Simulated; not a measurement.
**Relaxing silver (hcp)**

All numbers below come from an electronic-structure code, DFT, RPBE, plane waves (420 eV) with PAW, scalar-relativistic. (PAW data from PBE, frozen cores regenerated.)

k-point mesh 12×12×7, Fermi-Dirac smearing 0.1 eV, no spin polarisation. Cell and atoms relax.

Starting structure:

```yaml
crystal:
  lattice:
    - [2.88938, 0.00000, 0.00000]
    - [-1.44469, 2.50227, 0.00000]
    - [0.00000, 0.00000, 4.71835]
  atoms:
    - { symbol: Ag, position: [0.33333, 0.66667, 0.25000] }
    - { symbol: Ag, position: [0.66667, 0.33333, 0.75000] }
```

Problem. The pressure at the start is 9.2 GPa. By how much does the volume change?

Solution. From 17.06 to 18.75 Å³ per atom, 10.0 %. The final cell has a = 2.992 Å, c = 4.838 Å (c/a = 1.617).

Problem. How much energy does the relaxation gain?

Solution. 43.9 meV per atom.

Cost: the RPBE relaxation behind this (2 atoms in its input) took 8 s of wall time on 2 threads (processor not recorded). The program was a development build.
